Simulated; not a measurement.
Calculation for PW (rocksalt type): DFT, PBE, PAW with the program's default frozen-core files, scalar-relativistic. This run: cell relaxed at zero pressure.

The start is a guessed cell of a prototype that needn't be stable.

Command: `dft run input.yaml --threads 2 --pin off --max-ram 5120MiB --backend cpu --events-out ev --progress --plain --runs-dir out` It took 5.3 s on 2 threads of Arm Neoverse V1, with other jobs on the host, peak memory 0.35 GiB.

```yaml
crystal:
  lattice:
    - [0.0, 2.4682246875, 2.4682246875]
    - [2.4682246875, 0.0, 2.4682246875]
    - [2.4682246875, 2.4682246875, 0.0]
  atoms:
    - { symbol: W, position: [0.0, 0.0, 0.0] }
    - { symbol: P, position: [0.5, 0.5, 0.5] }
kpoints:
  mp_grid: { grid: [14, 14, 14] }
scf:
  occupations: { method: fermi_dirac, width: 0.08 }
hamiltonian:
  xc: pbe
  pseudopotentials: { kind: paw }
output:
  forces: true
  stress: true
  write_density: true
  write_potential: true
  elf: true
  volumetric_format: npy
relax:
  f_tol: 0.005
  max_steps: 40
  cell: {}
```

Output:

```
Engine: dft
Pseudopotentials: kind: paw
Pseudopotential: W, paw, valence charge 14, recommended cutoff 420 eV (normal), W.paw
Pseudopotential: P, paw, valence charge 5, recommended cutoff 420 eV (normal), P.paw
Functional definition: PBE
  parameter kappa = 0.804
  parameter beta = 0.06672455060314922
  exchange = pbe_x(kappa = kappa, mu = beta*pi^2/3)
  correlation = pbe_c(beta = beta)
Crystal: 2 atoms, lattice volume = 30.074 Å³
Basis set: ecut = 420 eV, 609 PW (Γ), exchange–correlation on 48×48×48 points (8 copies of the dense FFT grid, shifted against one another)
Bands: 14, of which v1, the nominal top of the filled ones, is band 10 counted from 1 (9 counted from 0)
Symmetry: 48 space group operations
Space group: Fm-3m (ITA 225), of the structure as read, at distance tolerance 3.1e-5 Å
k-points: 104 of 2744
Non-local potential: W, projectors of the file, l = 0: 3, l = 1: 2, l = 2: 2, l = 3: 1
Non-local potential: P, projectors of the file, l = 0: 2, l = 1: 2, l = 2: 2
PAW form: soft (Blöchl's): semilocal exchange-correlation on the pseudo side does not see the compensation charge
PAW one-centre angular grid: W, 590 points (default); XC on 64 Gauss nodes
PAW one-centre angular grid: P, 110 points (default); XC on 64 Gauss nodes
Initial density: superposition of atomic densities (neutral atoms: chi_scale 0, normalization atom), corrected by the library's trained network
Initial wavefunctions: pseudopotential atomic-orbital guess
Functional: x = pbe(κ = 0.804, μ = 0.2195149727645171), c = pbe(β = 0.06672455060314922)
SCF iter   1: F=—  HF=-11139.738478 eV  |F-HF|=—  |Δ(HF+E_count)|=         —  Δρ=5.41e-3  dr2=4.28e-3  ethr=1.77e-3  ⟨swp⟩=5.2  Hψ=8575  notcnv=0
preconditioner: auto → none  [metal: Δε(μ)=0.024 eV  Ē_g=8.591 eV  σ=0.080 eV  W_gap=0.07  n_scr=8 (ndim 8)  ℏωp=22.5 eV  f_vac=0.000  D(μ)=2.02/eV (n_scr^D=14)  sad-step TF]
SCF iter   2: F=—  HF=-11139.738282 eV  |F-HF|=—  |Δ(HF+E_count)|=   1.96e-4  Δρ=3.14e-3  dr2=1.69e-3  ethr=2.25e-5  ⟨swp⟩=1.0  Hψ=2292  notcnv=0
SCF iter   3: F=—  HF=-11139.738102 eV  |F-HF|=—  |Δ(HF+E_count)|=   1.80e-4  Δρ=1.80e-4  dr2=7.01e-6  ethr=8.88e-6  ⟨swp⟩=2.3  Hψ=1918  notcnv=0
SCF iter   4: F=—  HF=-11139.738101 eV  |F-HF|=—  |Δ(HF+E_count)|=   1.38e-6  Δρ=3.54e-5  dr2=2.23e-7  ethr=3.69e-8  ⟨swp⟩=2.3  Hψ=2256  notcnv=0
iter 5 did not close the SCF: its close was put off for the readings that it lacked (scf_convergence_deferred on its scf_iter line)
SCF iter   5: F=-11139.738101 eV  HF=-11139.738101 eV  |F-HF|=1.25e-9  |Δ(HF+E_count)|=   4.47e-8  Δρ=8.94e-6  dr2=5.89e-9  ethr=1.17e-9  ⟨swp⟩=2.0  Hψ=2384  notcnv=0
SCF iter   6: F=-11139.738101 eV  HF=-11139.738101 eV  |F-HF|=7.28e-11  |Δ(HF+E_count)|=   2.30e-9  Δρ=1.05e-6  dr2=1.61e-10  ethr=3.10e-11  ⟨swp⟩=5.2  Hψ=7961  notcnv=0
SCF 1 converged in 6 iterations: F = -11139.738101 eV  dr2 = 1.61e-10
  greatest PAW one-centre occupation: 0.999 electrons in one spin orbital (limit 2), on the W atom at site 0 (counted from 0), in its partial waves of l = 0
relax step   1: F+E_penalty+E_count = -11139.73810097 eV  Δ(F+E_penalty+E_count) = +0.000e0 eV  max|allowed force component| = 8.283e-30 eV/Å  Δτ_max = 0.0000 Å  P = +3.886 GPa  Ω = 30.074 Å³  (6 SCF iters, dr2 threshold 1.00e-7 eV, accepted)
Crystal: 2 atoms, lattice volume = 30.790 Å³
Initial density: handed on by an earlier stage of this run
Initial wavefunctions: those handed on with the density
iter 1 solved again at ethr=1.52e-6 eV; its pass at ethr=3.10e-3 eV (dr2=2.88e-4 eV) is discarded
SCF iter   1: F=—  HF=-11139.743921 eV  |F-HF|=—  |Δ(HF+E_count)|=         —  Δρ=9.03e-4  dr2=2.63e-4  ethr=1.52e-6  ⟨swp⟩=2.5  Hψ=9719  notcnv=0
preconditioner: auto → none  [metal: Δε(μ)=0.033 eV  Ē_g=8.413 eV  σ=0.080 eV  W_gap=0.10  n_scr=8 (ndim 8)  ℏωp=22.2 eV  f_vac=0.000  D(μ)=2.07/eV (n_scr^D=14)]
SCF iter   2: F=—  HF=-11139.743866 eV  |F-HF|=—  |Δ(HF+E_count)|=   5.51e-5  Δρ=4.10e-4  dr2=4.52e-5  ethr=1.38e-6  ⟨swp⟩=1.7  Hψ=1770  notcnv=0
SCF iter   3: F=—  HF=-11139.743860 eV  |F-HF|=—  |Δ(HF+E_count)|=   5.67e-6  Δρ=4.89e-5  dr2=4.12e-7  ethr=2.38e-7  ⟨swp⟩=1.9  Hψ=1779  notcnv=0
iter 4 did not close the SCF: its close was put off for the readings that it lacked (scf_convergence_deferred on its scf_iter line)
SCF iter   4: F=-11139.743860 eV  HF=-11139.743860 eV  |F-HF|=1.58e-9  |Δ(HF+E_count)|=   1.44e-7  Δρ=5.21e-6  dr2=5.28e-9  ethr=2.17e-9  ⟨swp⟩=2.5  Hψ=2150  notcnv=0
iter 5 did not close the SCF: its close was put off for the readings that it lacked (scf_convergence_deferred on its scf_iter line)
SCF iter   5: F=-11139.743860 eV  HF=-11139.743860 eV  |F-HF|=8.37e-11  |Δ(HF+E_count)|=  5.62e-10  Δρ=1.43e-6  dr2=1.84e-10  ethr=2.78e-11  ⟨swp⟩=2.4  Hψ=2261  notcnv=0
SCF iter   6: F=-11139.743860 eV  HF=-11139.743860 eV  |F-HF|=5.46e-12  |Δ(HF+E_count)|=  8.91e-11  Δρ=6.83e-8  dr2=1.19e-12  ethr=1.00e-12  ⟨swp⟩=4.2  Hψ=6841  notcnv=0
SCF 2 converged in 6 iterations: F = -11139.743860 eV  dr2 = 1.19e-12
relax step   2: F+E_penalty+E_count = -11139.74386013 eV  Δ(F+E_penalty+E_count) = -5.759e-3 eV  max|allowed force component| = 6.179e-30 eV/Å  Δτ_max = 0.0000 Å  P = -1.111 GPa  Ω = 30.790 Å³  energy of the carried Pulay correction = -2.085e-4 eV  (6 SCF iters, dr2 threshold 2.00e-7 eV, accepted)
Crystal: 2 atoms, lattice volume = 30.628 Å³
iter 1 solved again at ethr=8.17e-8 eV; its pass at ethr=3.10e-3 eV (dr2=1.55e-5 eV) is discarded
SCF iter   1: F=—  HF=-11139.744491 eV  |F-HF|=—  |Δ(HF+E_count)|=         —  Δρ=2.01e-4  dr2=1.29e-5  ethr=8.17e-8  ⟨swp⟩=2.3  Hψ=9082  notcnv=0
preconditioner: auto → none  [metal: Δε(μ)=0.032 eV  Ē_g=8.454 eV  σ=0.080 eV  W_gap=0.10  n_scr=8 (ndim 8)  ℏωp=22.3 eV  f_vac=0.000  D(μ)=2.05/eV (n_scr^D=14)]
SCF iter   2: F=—  HF=-11139.744489 eV  |F-HF|=—  |Δ(HF+E_count)|=   2.07e-6  Δρ=9.09e-5  dr2=2.20e-6  ethr=6.80e-8  ⟨swp⟩=1.7  Hψ=1777  notcnv=0
iter 3 did not close the SCF: its close was put off for the readings that it lacked (scf_convergence_deferred on its scf_iter line)
SCF iter   3: F=-11139.744489 eV  HF=-11139.744489 eV  |F-HF|=5.68e-9  |Δ(HF+E_count)|=   2.66e-7  Δρ=1.08e-5  dr2=2.04e-8  ethr=1.16e-8  ⟨swp⟩=1.8  Hψ=1750  notcnv=0
[... lines left out ...]
SCF iter   4: F=-11139.744658 eV  HF=-11139.744658 eV  |F-HF|=2.55e-11  |Δ(HF+E_count)|=   1.25e-9  Δρ=2.96e-7  dr2=1.04e-11  ethr=1.00e-12  ⟨swp⟩=2.3  Hψ=2204  notcnv=0
iter 5 did not close the SCF: its close was put off for the readings that it lacked (scf_convergence_deferred on its scf_iter line)
SCF iter   5: F=-11139.744658 eV  HF=-11139.744658 eV  |F-HF|=1.82e-12  |Δ(HF+E_count)|=  3.46e-11  Δρ=1.93e-8  dr2=1.24e-13  ethr=1.00e-12  ⟨swp⟩=1.0  Hψ=1456  notcnv=0
iter 6 did not close the SCF: its close was put off for the readings that it lacked (scf_convergence_deferred on its scf_iter line)
SCF iter   6: F=-11139.744658 eV  HF=-11139.744658 eV  |F-HF|=1.64e-11  |Δ(HF+E_count)|=  9.09e-12  Δρ=3.94e-9  dr2=2.01e-15  ethr=1.00e-12  ⟨swp⟩=1.0  Hψ=1456  notcnv=0
iter 7 did not close the SCF: its close was put off for the readings that it lacked (scf_convergence_deferred on its scf_iter line)
SCF iter   7: F=-11139.744658 eV  HF=-11139.744658 eV  |F-HF|=5.46e-12  |Δ(HF+E_count)|=  5.46e-12  Δρ=1.52e-9  dr2=1.01e-15  ethr=1.00e-12  ⟨swp⟩=1.0  Hψ=1456  notcnv=0
SCF iter   8: F=-11139.744658 eV  HF=-11139.744658 eV  |F-HF|=1.82e-12  |Δ(HF+E_count)|=  1.82e-12  Δρ=1.83e-10  dr2=9.34e-18  ethr=1.00e-12  ⟨swp⟩=2.4  Hψ=4059  notcnv=0
SCF 4 converged in 8 iterations: F = -11139.744658 eV  dr2 = 9.34e-18
relax step   4: F+E_penalty+E_count = -11139.74465775 eV  Δ(F+E_penalty+E_count) = -1.688e-4 eV  max|allowed force component| = 1.216e-30 eV/Å  Δτ_max = 0.0000 Å  P = -0.031 GPa  Ω = 30.628 Å³  stress off target by 3.13e-2 GPa  SCF on the basis re-selected at this cell (its energy is not comparable with the rows above)  (8 SCF iters)
basis re-selected at this cell: Δ(F+E_penalty+E_count) = -1.688e-4 eV, ΔP = +0.003 GPa vs the last step (what re-selecting the basis moved, of the pressure what is left beyond the Pulay correction that the steps carried, after the strain that the cell walked since its last selection, with what the two solves' SCF thresholds leave and, on support functions, any second-order correction that the steps lacked; it is no measure of the basis error at this ecutwfc). This SCF's stress stands 3.13e-2 GPa from its target on what of the cell is left free (relax.cell.stress_tol is 5.00e-2 GPa) and its largest allowed force component is 1.22e-30 eV/Å (relax.f_tol is 5.00e-3 eV/Å): within both
SCF converged after 8 iterations
Free energy (F): -11139.744658 eV
Harris-Foulkes:  -11139.744658 eV  (|F-HF|=1.82e-12)
Internal energy: -11139.701488 eV  (E = F + TS)
E sigma→0 (E₀):  -11139.723073 eV
Entropy (-TS):   -0.043170 eV (-21.585 meV/atom)
Fermi energy:    17.449732 eV
--- Per-component energies (eV) ---
  E_band       = -112.570696
  E_kinetic    = 525.246078
  E_local      = -858.082477  (includes V_loc(G=0)·N_el)
  E_nonlocal   = 35.492001
  E_hartree    = 309.611889
  E_xc         = -329.482725
  E_vxc        = -301.051557  (∫ρ·V_xc dr)
  E_paw        = -9132.455264  (= ΣΔE_a)
  E_vpaw       = -133.398464  (= ΣTr[D̂ρ^β])
  E_aug_tail   = -0.000054  (compensation charges beyond the density's cutoff)
  E_ewald      = -1690.030935
  E_smearing   = -0.043170  (= −TS)
  E_closure    = 0.000000  (closes the sum)
  Σ components = -11139.744658   (vs F -11139.744658, Δ=0.00e0)
--- Forces (eV/Å), atoms counted from 1 ---
  atom   1  W     -0.00000000    -0.00000000    -0.00000000
  atom   2  P      0.00000000    -0.00000000     0.00000000
  max |Σ_I F_I| component: 9.86e-31 eV/Å
--- Stress (GPa, compression-positive) ---
       -0.031271       0.000000      -0.000000
        0.000000      -0.031271       0.000000
       -0.000000       0.000000      -0.031271
  P = ⅓ Tr σ = -0.0313 GPa (-0.313 kbar)
--- Band table (eV; the first three rows and the last of 104) ---
  k-point 0: bands = ["-57.2394", "-21.4759", "-21.4759", "-21.4759", "2.8558", "14.8842", "14.8842", "14.8842", "15.4314", "15.4314", "16.8337", "16.8337", "16.8337", "23.0303"]
  k-point 1: bands = ["-57.2391", "-21.4842", "-21.4770", "-21.4770", "2.9570", "14.5273", "14.7274", "14.7274", "15.1473", "15.1473", "16.8451", "17.4958", "17.4958", "23.4076"]
  k-point 2: bands = ["-57.2383", "-21.5073", "-21.4799", "-21.4799", "3.2554", "13.6424", "13.9943", "13.9943", "15.3540", "15.3540", "16.8837", "18.6749", "18.6749", "24.2972"]
  k-point 103: bands = ["-57.2318", "-21.5884", "-21.5692", "-21.5383", "5.6559", "11.6696", "11.7893", "11.8678", "17.0071", "17.5293", "17.8499", "18.6166", "19.8082", "25.7871"]
--- Relaxed structure (3 steps of the walk, 3 accepted, 1 SCFs on fresh bases) ---
  F+E_penalty+E_count = -11139.74465775 eV   max|allowed force component| = 1.216e-30 eV/Å   (the final SCF, on the basis selected at the relaxed cell)
  cell:  # Å, volume = 30.6276 Å³
    - [1.9271323697752713e-33, 2.4832908242437455, 2.4832908242437455]
    - [2.4832908242437455, 2.2872090686784266e-33, 2.4832908242437455]
    - [2.4832908242437455, 2.4832908242437455, 7.112731658379791e-34]
  atoms:
    - { symbol: W, position: [-3.251206481425081e-34, 3.5113029999390895e-34, 1.950723888855032e-34] }
    - { symbol: P, position: [0.5, 0.5, 0.5] }
```

Next run (rocksalt relaxed under pressure), as changes to the input before:

```diff
   lattice:
-    - [0.0, 2.4682246875, 2.4682246875]
-    - [2.4682246875, 0.0, 2.4682246875]
-    - [2.4682246875, 2.4682246875, 0.0]
+    - [0.0, 2.180505267, 2.180505267]
+    - [2.180505267, 0.0, 2.180505267]
+    - [2.180505267, 2.180505267, 0.0]
   atoms:
 kpoints:
-  mp_grid: { grid: [14, 14, 14] }
+  mp_grid: { grid: [15, 15, 15] }
 scf:
   stress: true
+  eigenvalues: true
   write_density: true
   max_steps: 40
-  cell: {}
+  cell: { p_target: 180.0, stress_tol: 0.09 }
```

Command: `dft run input.yaml --threads 2 --pin off --max-ram 5120MiB --backend cpu --events-out ev --progress --plain --runs-dir out` It took 6 s on 2 threads of Arm Neoverse V1, with other jobs on the host, peak memory 0.33 GiB.

Results part of the output:

```
basis re-selected at this cell: Δ(F+E_penalty+E_count) = -7.392e-5 eV, ΔP = +0.003 GPa vs the last step (what re-selecting the basis moved, of the pressure what is left beyond the Pulay correction that the steps carried, after the strain that the cell walked since its last selection, with what the two solves' SCF thresholds leave and, on support functions, any second-order correction that the steps lacked; it is no measure of the basis error at this ecutwfc). This SCF's stress stands 1.27e-2 GPa from its target on what of the cell is left free (relax.cell.stress_tol is 9.00e-2 GPa) and its largest allowed force component is 9.20e-31 eV/Å (relax.f_tol is 5.00e-3 eV/Å): within both
SCF converged after 7 iterations
Free energy (F): -11135.809662 eV
Harris-Foulkes:  -11135.809662 eV  (|F-HF|=3.64e-12)
Internal energy: -11135.786982 eV  (E = F + TS)
E sigma→0 (E₀):  -11135.798322 eV
Entropy (-TS):   -0.022680 eV (-11.340 meV/atom)
Fermi energy:    26.893809 eV
--- Per-component energies (eV) ---
  E_band       = 46.556231
  E_kinetic    = 562.389558
  E_local      = -577.135882  (includes V_loc(G=0)·N_el)
  E_nonlocal   = 40.623849
  E_hartree    = 237.103386
  E_xc         = -341.650850
  E_vxc        = -316.974631  (∫ρ·V_xc dr)
  E_paw        = -9135.534751  (= ΣΔE_a)
  E_vpaw       = -136.553377  (= ΣTr[D̂ρ^β])
  E_aug_tail   = -0.000059  (compensation charges beyond the density's cutoff)
  E_ewald      = -1921.582232
  E_smearing   = -0.022680  (= −TS)
  E_closure    = -0.000000  (closes the sum)
  Σ components = -11135.809662   (vs F -11135.809662, Δ=0.00e0)
--- Forces (eV/Å), atoms counted from 1 ---
  atom   1  W     -0.00000000    -0.00000000    -0.00000000
  atom   2  P      0.00000000    -0.00000000    -0.00000000
  max |Σ_I F_I| component: 2.04e-30 eV/Å
--- Stress (GPa, compression-positive) ---
      179.987340       0.000000       0.000000
        0.000000     179.987340       0.000000
        0.000000       0.000000     179.987340
  P = ⅓ Tr σ = 179.9873 GPa (1799.873 kbar)
--- Band table (eV; the first three rows and the last of 120) ---
  k-point 0: bands = ["-47.5690", "-11.9908", "-11.9908", "-11.9908", "8.9433", "22.1434", "22.1434", "22.1434", "23.3141", "23.3141", "26.6056", "26.6056", "26.6056", "34.1596"]
  k-point 1: bands = ["-47.5670", "-12.0278", "-11.9950", "-11.9950", "9.0929", "21.8577", "22.1528", "22.1528", "22.9681", "22.9681", "26.5964", "27.2451", "27.2451", "34.5001"]
  k-point 2: bands = ["-47.5615", "-12.1314", "-12.0070", "-12.0070", "9.5297", "21.1181", "21.6638", "21.6638", "22.9569", "22.9569", "26.5579", "28.6463", "28.6463", "35.4492"]
  k-point 119: bands = ["-47.5098", "-12.5010", "-12.4715", "-12.2790", "13.0216", "18.6391", "19.1913", "19.5249", "26.3119", "27.1803", "28.0046", "29.0876", "31.6180", "38.4162"]
--- Relaxed structure (3 steps of the walk, 3 accepted, 1 SCFs on fresh bases) ---
  F+E_penalty+E_count = -11135.80966194 eV   max|allowed force component| = 9.203e-31 eV/Å   (the final SCF, on the basis selected at the relaxed cell)
  cell:  # Å, volume = 20.8363 Å³
    - [2.3375019200908523e-33, 2.1840534555995013, 2.1840534555995013]
    - [2.1840534555995013, 1.8725492220891293e-33, 2.1840534555995013]
    - [2.1840534555995013, 2.1840534555995013, 6.432907191530684e-34]
  atoms:
    - { symbol: W, position: [1.0925610929365789e-36, -8.05045015848129e-37, -2.4151350475434515e-36] }
    - { symbol: P, position: [0.5, 0.5, 0.5] }
```

Next run (CsCl relaxed under pressure), as changes to the input before:

```diff
   lattice:
-    - [0.0, 2.180505267, 2.180505267]
-    - [2.180505267, 0.0, 2.180505267]
-    - [2.180505267, 2.180505267, 0.0]
+    - [2.7170392518, 0.0, 0.0]
+    - [0.0, 2.7170392518, 0.0]
+    - [0.0, 0.0, 2.7170392518]
   atoms:
```

Results part of the output:

```
basis re-selected at this cell: Δ(F+E_penalty+E_count) = +3.849e-4 eV, ΔP = -0.009 GPa vs the last step (what re-selecting the basis moved, of the pressure what is left beyond the Pulay correction that the steps carried, after the strain that the cell walked since its last selection, with what the two solves' SCF thresholds leave and, on support functions, any second-order correction that the steps lacked; it is no measure of the basis error at this ecutwfc). This SCF's stress stands 1.81e-2 GPa from its target on what of the cell is left free (relax.cell.stress_tol is 9.00e-2 GPa) and its largest allowed force component is 2.47e-31 eV/Å (relax.f_tol is 5.00e-3 eV/Å): within both
SCF converged after 8 iterations
Free energy (F): -11137.484503 eV
Harris-Foulkes:  -11137.484503 eV  (|F-HF|=3.64e-12)
Internal energy: -11137.467912 eV  (E = F + TS)
E sigma→0 (E₀):  -11137.476207 eV
Entropy (-TS):   -0.016592 eV (-8.296 meV/atom)
Fermi energy:    27.805624 eV
--- Per-component energies (eV) ---
  E_band       = 84.454978
  E_kinetic    = 562.719738
  E_local      = -507.475326  (includes V_loc(G=0)·N_el)
  E_nonlocal   = 38.290827
  E_hartree    = 222.542876
  E_xc         = -342.534983
  E_vxc        = -318.223785  (∫ρ·V_xc dr)
  E_paw        = -9134.935999  (= ΣΔE_a)
  E_vpaw       = -135.942170  (= ΣTr[D̂ρ^β])
  E_aug_tail   = -0.000058  (compensation charges beyond the density's cutoff)
  E_ewald      = -1976.074986
  E_smearing   = -0.016592  (= −TS)
  E_closure    = 0.000000  (closes the sum)
  Σ components = -11137.484503   (vs F -11137.484503, Δ=0.00e0)
--- Forces (eV/Å), atoms counted from 1 ---
  atom   1  W     -0.00000000    -0.00000000    -0.00000000
  atom   2  P     -0.00000000    -0.00000000     0.00000000
  max |Σ_I F_I| component: 5.26e-31 eV/Å
--- Stress (GPa, compression-positive) ---
      179.981866      -0.000000      -0.000000
       -0.000000     179.981866       0.000000
       -0.000000       0.000000     179.981866
  P = ⅓ Tr σ = 179.9819 GPa (1799.819 kbar)
--- Band table (eV; the first three rows and the last of 120) ---
  k-point 0: bands = ["-45.4559", "-9.6028", "-9.6028", "-9.6028", "9.9718", "21.1780", "21.1780", "28.5931", "28.5931", "28.5931", "30.1497", "30.1497", "30.1497", "39.4005"]
  k-point 1: bands = ["-45.4522", "-9.6672", "-9.5970", "-9.5970", "10.1054", "21.1951", "21.2447", "27.9505", "27.9505", "28.4096", "30.1944", "30.8053", "30.8053", "38.7727"]
  k-point 2: bands = ["-45.4417", "-9.8462", "-9.5806", "-9.5806", "10.4939", "21.1477", "21.4410", "26.9240", "26.9240", "28.1092", "30.3241", "31.8832", "31.8832", "37.3658"]
  k-point 119: bands = ["-45.2058", "-10.4911", "-10.4879", "-10.4879", "17.0767", "17.4285", "17.4285", "20.5793", "31.6609", "31.7303", "31.7303", "35.1077", "35.1077", "40.0163"]
--- Relaxed structure (4 steps of the walk, 4 accepted, 1 SCFs on fresh bases) ---
  F+E_penalty+E_count = -11137.48450341 eV   max|allowed force component| = 2.465e-31 eV/Å   (the final SCF, on the basis selected at the relaxed cell)
  cell:  # Å, volume = 19.5453 Å³
    - [2.693687331128298, -3.831798118520438e-34, 2.577937477643331e-34]
    - [-5.115751414778595e-34, 2.693687331128298, 3.209883240645393e-35]
    - [1.0030885127016851e-36, 3.209883240645393e-35, 2.693687331128298]
  atoms:
    - { symbol: W, position: [7.08834052769552e-35, 5.906950439745864e-35, 2.3627801758983472e-35] }
    - { symbol: P, position: [0.5, 0.5, 0.5] }
```

Spin–orbit coupling is left out, which matters for the heavy atoms.
